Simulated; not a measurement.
All numbers below come from DFT PBE, scalar-relativistic, plane waves, PAW. Cutoff 420 eV, Γ-centred meshes of about 0.25 Å⁻¹ or finer for metals and 0.3 Å⁻¹ for insulators (2π included), Gaussian smearing. No spin polarisation.

All energies are static (0 K, no zero-point motion).

Two relaxed structures of HfH3F:

1. Space group Amm2 (No. 38), orthorhombic, a = 3.413 Å, b = 5.860 Å, c = 4.742 Å. Hf is surrounded by 6 H at 1.95–1.99 Å and 2 F at 2.16 Å; around H on a site of symmetry mm2 lie 2 Hf at 1.95 Å, 4 H at 2.14 Å, 1 F at 2.26 Å and 1 F at 2.48 Å; around H on a site of symmetry m lie 2 Hf at 1.98–1.99 Å and 3 H at 2.14 Å; F is surrounded by 2 Hf at 2.16 Å, 1 H at 2.26 Å and 5 H at 2.48–2.60 Å.

2. Space group R3m (No. 160), trigonal, a = 5.529 Å, c = 5.695 Å. Around Hf lie 6 H at 1.93–2.03 Å and 1 F at 1.95 Å; H is surrounded by 2 Hf at 1.93–2.03 Å and 2 H at 2.23 Å; F has 1 Hf at 1.95 Å.

Question: Which form is favoured at zero pressure, and by what margin per atom?

Answer: Cell 1 is lower, by 29 meV/atom. Cell 1 has space group Amm2 (No. 38), 9.5 Å³/atom and a gap of 2.53 eV on its mesh; cell 2 has space group R3m (No. 160), 10.1 Å³/atom and a gap of 3.70 eV. Counting F or H atoms around Hf (for each partner element, those within 1.25 times its shortest distance or 1.15 times the sum of covalent radii, where it is the nearest in units of that sum or under 1.3), cell 1 has Hf 8 and cell 2 has Hf 7. The denser one is the lower, and pressure would at first widen the difference. Both come from trial cells of a structure search, whose lowest cell (Cmcm, 10.4 Å³/atom) lies 131 meV/atom below the lower of the two.

Spin–orbit coupling, which can matter for Hf, is left out. Kohn–Sham gaps at this level usually fall short of measured ones. With hydrogen, zero-point motion can shift such differences by 10 meV/atom or more. Cells relaxed within their symmetry can be saddle points. Some types were kept out of the candidates beforehand, so the set may lack a known form.

Timing: 3 of the runs behind this (PBE cell relaxation; inputs of 5 to 10 atoms) took 24 s to 19 min of wall time each, on one thread of AMD EPYC 7R43 (Zen 3). Launch command: `dft run input.yaml --threads 1 --pin off --max-ram 2560MiB --backend cpu --events-out ev --progress --plain --runs-dir out`. The hosts were shared with other jobs. The program was a development build.
